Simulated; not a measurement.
**Calculated with an electronic-structure code: PtPb, settings compared**

input.yaml:

```yaml
crystal:
  lattice:
    - [3.212633, 0.0, 0.0]
    - [0.0, 4.16675, 0.0]
    - [0.0, 0.0, 7.083067]
  atoms:
    - { symbol: Pb, position: [0.25, 0.75, 0.4527] }
    - { symbol: Pb, position: [0.75, 0.25, 0.5473] }
    - { symbol: Pt, position: [0.25, 0.25, 0.2213] }
    - { symbol: Pt, position: [0.75, 0.75, 0.7787] }
  symmetry: { tolerance: 0.0003 }
kpoints:
  mp_grid: { grid: [6, 4, 3], shift: [0, 0, 0] }
magnetization:
  spin_polarized: false
scf:
  occupations: { method: gaussian, width: 0.1352 }
hamiltonian:
  pseudopotentials: { kind: paw }
  xc: pbe
basis:
  ecutwfc: 420
output:
  forces: true
  stress: true
  eigenvalues: true
  write_density: true
  write_potential: true
  elf: true
  volumetric_format: npy
```

Launch command:

```bash
dft run input.yaml --threads 1 --pin off --max-ram 2560MiB --backend cpu --events-out ev --progress --plain --runs-dir out
```

Origin of the cell: a known structure type with other elements, at an estimated volume, so it need not be a known compound.

Output of this run (shortened):

```
Pseudopotentials: kind: paw
Pseudopotential: Pb, paw, valence charge 14, recommended cutoff 420 eV (normal), Pb.paw
Pseudopotential: Pt, paw, valence charge 18, recommended cutoff 420 eV (normal), Pt.paw
Functional definition: PBE
  exchange = pbe_x(kappa = kappa, mu = beta*pi^2/3)
  correlation = pbe_c(beta = beta)
Crystal: 4 atoms, lattice volume = 94.816 Å³
Basis set: ecut = 420 eV, 1849 PW (Γ), exchange–correlation on 48×60×96 points (8 copies of the dense FFT grid, shifted against one another)
Bands: 39, of which v1, the nominal top of the filled ones, is band 32 counted from 1 (31 counted from 0)
Symmetry: 8 space group operations
Space group: Pmmn (ITA 59), of the structure as read, at distance tolerance 1.4e-3 Å
k-points: 24 of 72
[… 4 lines left out …]
Initial density: superposition of atomic densities (neutral atoms: chi_scale 0, normalization atom), corrected by the library's trained network
Functional: x = pbe(κ = 0.804, μ = 0.219515), c = pbe(β = 0.066725)
SCF iter   1: F=—  HF=-48852.654482 eV  Δρ=4.08e-3  dr2=3.56e-2  defer=3
SCF iter   2: F=—  HF=-48852.655793 eV  Δρ=3.12e-3  dr2=1.82e-2  defer=8
SCF iter   3: F=—  HF=-48852.651675 eV  Δρ=6.94e-4  dr2=1.24e-3  defer=8
SCF iter   4: F=—  HF=-48852.651472 eV  Δρ=1.37e-4  dr2=3.90e-5  defer=8
SCF iter   5: F=—  HF=-48852.651483 eV  Δρ=3.77e-5  dr2=3.57e-6  defer=8
SCF iter   6: F=—  HF=-48852.651483 eV  Δρ=1.21e-5  dr2=1.10e-7  defer=8
SCF iter   7: F=-48852.651483 eV  HF=-48852.651483 eV  Δρ=3.86e-6  dr2=2.13e-8
SCF 1 converged in 7 iterations: F = -48852.651483 eV  dr2 = 2.13e-8
SCF converged after 7 iterations
Free energy (F): -48852.651483 eV
Harris-Foulkes:  -48852.651483 eV  (|F-HF|=3.34e-9)
Internal energy: -48852.630172 eV  (E = F + TS)
E sigma→0 (E₀):  -48852.640828 eV
Entropy (-TS):   -0.021311 eV (-5.328 meV/atom)
Fermi energy:    13.987023 eV
--- Per-component energies (eV) ---
  E_band       = -591.764135
  E_kinetic    = 1880.027203
  E_local      = -7561.465018  (includes V_loc(G=0)·N_el)
  E_nonlocal   = 1107.379870
  E_hartree    = 3059.971594
  E_xc         = -968.823211
  E_vxc        = -875.759656  (∫ρ·V_xc dr)
  E_paw        = -39729.093115  (= ΣΔE_a)
  E_vpaw       = -1261.897822  (= ΣTr[D̂ρ^β])
  E_aug_tail   = 0.000516  (compensation charges beyond the density's cutoff)
  E_ewald      = -6640.628011
  E_smearing   = -0.021311  (= −TS)
  Σ components = -48852.651483   (vs F -48852.651483, Δ=0.00e0)
--- Forces (eV/Å), atoms counted from 1 ---
  atom   1  Pb     0.000000     0.000000    -2.838235
  atom   2  Pb     0.000000     0.000000     2.838235
  atom   3  Pt     0.000000     0.000000    -2.291259
  atom   4  Pt     0.000000     0.000000     2.291259
  max |Σ_I F_I| component: 4.44e-16 eV/Å
--- Stress (GPa, compression-positive) ---
       25.912594       0.000000       0.000000
        0.000000      47.542774       0.000000
        0.000000       0.000000      10.678614
  P = ⅓ Tr σ = 28.0447 GPa (280.447 kbar)
```

The same input was run again with these changes:

1. `hamiltonian.xc` pbe → r2scan
2. `kpoints.mp_grid.shift` [0, 0, 0] → [0.5, 0.5, 0.5]
3. `basis.ecutrho_ratio` default → 12
4. `scf.occupations.width` 0.1352 → default; `scf.occupations.method` gaussian → tetrahedron; `basis.ecutrho_ratio` default → 9

| run | end | SCF iterations | P (GPa) | max force component (eV/Å) | moment (μB) | ΔE(σ→0) (meV/atom) |
| --- | --- | --- | --- | --- | --- | --- |
| base | converged | 7 | 28.04 | 2.838 | – | 0 |
| 1 | converged | 8 | 25.57 | 2.786 | – | – |
| 2 | converged | 7 | 27.33 | 3.077 | – | 1.03 |
| 3 | converged | 7 | 28.04 | 2.838 | – | 0.00 |
| 4 | converged | 8 | 28.30 | 2.919 | – | -0.15 |

Energies are compared only where functional, datasets, charge and starting cell are the same.

Caveats of the base run: no moments, though an odd count or open d shells may carry them; no spin-orbit coupling, though heavy elements are present; the given cell is far from equilibrium, with atoms too close or a volume far off; the k mesh is coarse if the cell is a metal.

Run 1: the cutoff lies below the datasets' advice.
Run 4: forces and stress under tetrahedra may miss the slope of the energy.

Time of the base run: 3.1 s on 1 thread of Intel(R) Xeon(R) 6975P-C (Granite Rapids), on a shared host, peak memory 0.42 GiB, from the program's own first density.
